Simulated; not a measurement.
Theory: DFT PBE, scalar-relativistic, plane waves, PAW. All cells share a 420 eV cutoff and Γ-centred k meshes spaced at most about 0.3 Å⁻¹ (2π included). No spin polarisation in the final relaxations.

These are static total energies at zero pressure.

Compare these two cells of MgCdTeS, each relaxed at this level.

A.

```yaml
crystal:
  lattice:
    - [4.09037, 0.00000, 0.00000]
    - [0.00000, 4.09037, 0.00000]
    - [0.00000, 0.00000, 15.29151]
  atoms:
    - { symbol: Mg, position: [0.00000, 0.50000, 0.93067] }
    - { symbol: Mg, position: [0.50000, 0.00000, 0.06933] }
    - { symbol: Cd, position: [0.00000, 0.00000, 0.50000] }
    - { symbol: Cd, position: [0.50000, 0.50000, 0.50000] }
    - { symbol: Te, position: [0.50000, 0.00000, 0.63190] }
    - { symbol: Te, position: [0.00000, 0.50000, 0.36810] }
    - { symbol: S, position: [0.00000, 0.50000, 0.08971] }
    - { symbol: S, position: [0.50000, 0.00000, 0.91029] }
```

B.

```yaml
crystal:
  lattice:
    - [4.20737, 0.00000, 0.00000]
    - [-2.10369, 3.64369, 0.00000]
    - [0.00000, 0.00000, 7.00770]
  atoms:
    - { symbol: Mg, position: [0.33333, 0.66667, 0.96130] }
    - { symbol: Cd, position: [0.00000, 0.00000, 0.43808] }
    - { symbol: Te, position: [0.66667, 0.33333, 0.64915] }
    - { symbol: S, position: [0.00000, 0.00000, 0.08066] }
```

Question: Which form is favoured at zero pressure, and by what margin per atom?

Answer: B is lower, by 217 meV/atom. A has space group P4/nmm (No. 129), 32.0 Å³/atom and a gap of 0.64 eV on its mesh; B has space group P3m1 (No. 156), 26.9 Å³/atom and a gap of 0.84 eV. Counting S or Te atoms around Cd and Mg (for each partner element, those within 1.25 times its shortest distance or 1.15 times the sum of covalent radii, where it is the nearest in units of that sum or under 1.3; a plus sign parts groups by distance over the sum of covalent radii), A has Mg 1+4, Cd 4 and B has Mg 6, Cd 4. Both come from invented guesses.

No dispersion correction is applied, so the spacing and binding between layers, chains or molecules are poorly described (P4/nmm), and this can change margins and order among such cells. Spin–orbit coupling, which can matter for Te, is left out. Kohn–Sham gaps at this level usually fall short of measured ones. The missing spin–orbit coupling can work the other way here. Cells relaxed within their symmetry can be saddle points.

Run times: of two of the runs behind this (PBE cell relaxation; inputs of 4 to 8 atoms), the shorter took 9.8 s of wall time and the longer 77 s, on one thread of AMD EPYC 9R45 (Zen 5). Launch command: `dft run input.yaml --threads 1 --pin off --max-ram 2560MiB --backend cpu --events-out ev --progress --plain --runs-dir out`. The hosts were shared, and the program was a development build.
